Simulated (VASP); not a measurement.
A VASP 6.6.1 single-point calculation on Na2S

INCAR

```
ISMEAR = -1
PREC = Accurate
LCHARG = .FALSE.
IBRION = -1
LREAL = .FALSE.
SIGMA = 0.02
ISIF = 2
EDIFF = 1E-7
NSW = 0
NELECT = 20.1
GGA = PE
LASPH = .TRUE.
LWAVE = .FALSE.
ENCUT = 300
NELM = 69
NBANDS = 17
```

KPOINTS

```
KPOINTS created by Atomic Simulation Environment
0
Gamma
8 8 8
0 0 0
```

POSCAR

```
S  Na
 1.0000000000000000
     0.0000000000000000    3.3205410997999998    3.3205410997999998
     3.3205410997999998    0.0000000000000000    3.3205410997999998
     3.3205410997999998    3.3205410997999998    0.0000000000000000
 S   Na
   1   2
Cartesian
  0.0000000000000000  0.0000000000000000  0.0000000000000000
  1.6602705498999999  1.6602705498999999  1.6602705498999999
  4.9808116496999997  4.9808116496999997  4.9808116496999997
```

The recommended PBE PAW datasets give the neutral cell 20 valence electrons.

Command

```
mpirun -np 1 vasp_std
```

OSZICAR

```
N       E                     dE             d eps       ncg     rms          rms(c)
DAV:   1     0.120698870314E+03    0.12070E+03   -0.81236E+03  1018   0.849E+02
DAV:   2    -0.228614415035E+01   -0.12299E+03   -0.11978E+03  1120   0.260E+02
DAV:   3    -0.104728716935E+02   -0.81867E+01   -0.81558E+01  1198   0.736E+01
DAV:   4    -0.105856229741E+02   -0.11275E+00   -0.11265E+00  1170   0.921E+00
DAV:   5    -0.105878082981E+02   -0.21853E-02   -0.21851E-02  1264   0.123E+00    0.407E+00
DAV:   6    -0.971834932479E+01    0.86946E+00   -0.18020E+00  1286   0.532E+00    0.338E+00
DAV:   7    -0.966663268800E+01    0.51717E-01   -0.22175E-01  1134   0.190E+00    0.191E+00
DAV:   8    -0.966923999863E+01   -0.26073E-02   -0.12257E-02  1064   0.894E-01    0.271E-01
DAV:   9    -0.967050067148E+01   -0.12607E-02   -0.27671E-03  1235   0.301E-01    0.203E-01
DAV:  10    -0.967114057377E+01   -0.63990E-03   -0.69116E-04  1038   0.120E-01    0.723E-02
DAV:  11    -0.967115762159E+01   -0.17048E-04   -0.43894E-05  1195   0.512E-02    0.340E-02
DAV:  12    -0.967116444581E+01   -0.68242E-05   -0.20684E-05  1038   0.219E-02    0.238E-02
DAV:  13    -0.967116371381E+01    0.73200E-06   -0.14962E-06  1212   0.760E-03    0.553E-03
DAV:  14    -0.967116359158E+01    0.12224E-06   -0.21931E-07  1098   0.339E-03    0.943E-04
DAV:  15    -0.967116364684E+01   -0.55262E-07   -0.97222E-09   822   0.570E-04
   1 F= -.96711636E+01 E0= -.96709945E+01  d E =-.338239E-03
```

From OUTCAR

```
k-points           NKPTS =     29   k-points in BZ     NKDIM =     29   number of bands    NBANDS=     17

   NELECT =      20.1000    total number of electrons

   dimension x,y,z NGX =    28 NGY =   28 NGZ =   28
   dimension x,y,z NGXF=    56 NGYF=   56 NGZF=   56

  energy-cutoff  :      300.00
  volume of cell :       73.22
      direct lattice vectors                 reciprocal lattice vectors
     0.000000000  3.320541100  3.320541100    -0.150577868  0.150577868  0.150577868
     3.320541100  0.000000000  3.320541100     0.150577868 -0.150577868  0.150577868
     3.320541100  3.320541100  0.000000000     0.150577868  0.150577868 -0.150577868

 k-points in reciprocal lattice and weights: KPOINTS created by Atomic Simulation Env
   0.00000000  0.00000000  0.00000000       0.002
   0.12500000  0.00000000  0.00000000       0.016
   0.25000000  0.00000000  0.00000000       0.016
   0.37500000  0.00000000  0.00000000       0.016
   0.50000000  0.00000000  0.00000000       0.008
   0.12500000  0.12500000  0.00000000       0.012
   0.25000000  0.12500000  0.00000000       0.047
   0.37500000  0.12500000  0.00000000       0.047
   ...

 E-fermi :   3.2947

 k-point     1 :       0.0000    0.0000    0.0000
  band No.  band energies     occupation
      1     -22.3531      2.00000
      2     -22.3531      2.00000
      3     -22.3531      2.00000
      4     -22.3063      2.00000
      5     -22.3063      2.00000
      6     -22.3063      2.00000
      7     -10.1220      2.00000
      8      -0.0383      2.00000
      9      -0.0383      2.00000
     10      -0.0383      2.00000
     11       2.2031      2.00000
     12       7.5160      0.00000
     13       7.5160      0.00000
     14       7.5160      0.00000
     15       9.1861      0.00000
     16       9.1861      0.00000
     17      10.8186      0.00000

 k-point     2 :       0.1250    0.0000    0.0000
  band No.  band energies     occupation
      1     -22.3519      2.00000
      2     -22.3514      2.00000
      3     -22.3514      2.00000
      4     -22.3090      2.00000
      5     -22.3083      2.00000
      6     -22.3082      2.00000
      7     -10.0911      2.00000
      8      -0.4068      2.00000
      9      -0.0584      2.00000
     10      -0.0584      2.00000
     11       2.6764      2.00000
     12       7.2707      0.00000
     13       7.6061      0.00000
     14       7.6062      0.00000
     15       8.7812      0.00000
     16       8.7813      0.00000
     17      10.3739      0.00000

 k-point     3 :       0.2500    0.0000    0.0000
  band No.  band energies     occupation
      1     -22.3484      2.00000
      2     -22.3467      2.00000
      3     -22.3466      2.00000
      4     -22.3160      2.00000
      5     -22.3136      2.00000
      6     -22.3136      2.00000
      7     -10.0151      2.00000
      8      -1.0162      2.00000
      9      -0.1051      2.00000
     10      -0.1051      2.00000
     11       3.5401      0.00001
     12       6.7646      0.00000
     13       7.4433      0.00000
     14       7.4433      0.00000
     15       8.9153      0.00000
     16       8.9153      0.00000
     17       9.9214      0.00000

 ...

  Total        0.3169420      0.3169420      0.3169420     -0.0000000      0.0000000     -0.0000000
  in kB        6.9347973      6.9347973      6.9347973     -0.0000000      0.0000000     -0.0000000
  external PRESSURE =       6.9347973 kB  Pullay stress =       0.0000000 kB

 POSITION                                       TOTAL-FORCE (eV/Angst)
 -----------------------------------------------------------------------------------
      0.00000      0.00000      0.00000         0.000000     -0.000000      0.000000
      1.66027      1.66027      1.66027        -0.000000      0.000000      0.000000
      4.98081      4.98081      4.98081        -0.000000      0.000000     -0.000000
 -----------------------------------------------------------------------------------
    total drift:                                0.000000      0.000000      0.000000

  FREE ENERGIE OF THE ION-ELECTRON SYSTEM (eV)
  ---------------------------------------------------
  free  energy   TOTEN  =        -9.6711636468 eV

  energy  without entropy=       -9.6708254081  energy(sigma->0) =       -9.67099453
```

It converged. Results: pressure 0.7 GPa.

The cell is charged and sits in a uniform background.

On sound settings PBE gives a gap of 2.34 eV on its mesh and a pressure of -0.9 GPa for the intended cell.

The run took about 13 s on one core of a shared host (Intel Xeon Platinum 8488C) and held 0.15 GiB at most.
